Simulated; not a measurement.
CsI in the wurtzite structure (it has left that coordination), relaxed with r2SCAN, was run under altered settings. All numbers are computed, without spin polarisation but where a row says otherwise.

```xyz
4
Lattice="6.6338 0.0000 0.0000 -3.3169 5.7450 0.0000 0.0000 0.0000 7.7279" Properties=species:S:1:pos:R:3 pbc="T T T"
Cs    0.0000    3.8300   -0.4829
Cs    3.3169    1.9150    3.3811
I     0.0000    3.8300    3.3809
I     3.3169    1.9150    7.2448
```

The base run's other keys:
```yaml
kpoints:
  mp_grid: { grid: [3, 3, 2] }
hamiltonian:
  xc: hse06
scf:
  occupations: { method: fixed }
  n_extra_bands: 5
```

It takes 12 iterations with 5665 plane waves at 420 eV and 6 k points, and leaves a mean stress of +0.06 GPa. The gap over this mesh is 4.663 eV.

Outcomes, with energy and stress as changes against the base:

| setting | outcome | ΔF (meV/atom) | Δ mean stress (GPa) | gap on the mesh (eV) | iterations |
| --- | --- | --- | --- | --- | --- |
| hamiltonian.xc: pbe0 | converged | – | 0.0 | 5.372 | 12 |
| PBE hybrid, exx coeff 0.4, unscreened | converged | – | -0.1 | 6.374 | 18 |
| scf.n_extra_bands: 1 | converged | 0.0 | 0.0 | 4.663 | 12 |

A dash marks a value that wasn't obtained or can't be compared. Stress is positive in compression. The base's mesh is coarse for a hybrid, so its own values aren't converged.

- hamiltonian.xc: pbe0. The mean stress moves by 0.0 GPa and the gap on the mesh by +0.709 eV (to 5.372). It's another functional on the same cell, so totals aren't comparable.
- PBE hybrid, exx coeff 0.4, unscreened. That is 40 % exact exchange, at all ranges, against HSE06's 25 % screened at 0.208 1/Å. The mean stress moves by -0.1 GPa and the gap on the mesh by +1.712 eV (to 6.374). Totals of different functionals aren't comparable.

Within 1 meV an atom, 0.1 GPa and 0.005 eV of the base stay: scf.n_extra_bands: 1.

Spin-orbit coupling is left out, which matters wherever the heavy atoms make up the band edges.

The stress of a hybrid is loosely converged in these runs.

The meshes of the hybrids are coarse, so their gaps aren't converged to the digits shown.

Time and hardware: 4 timed runs behind this (inputs of 4 atoms) took 27 to 36 s of wall time each, on 4 threads (processor not recorded). Among them: HSE06 single point, 30 s. Launch command: `dft run input.yaml --threads 4 --pin off --max-ram 3686MiB --backend cpu --events-out ev --progress --plain --runs-dir out`. The program was a development build.
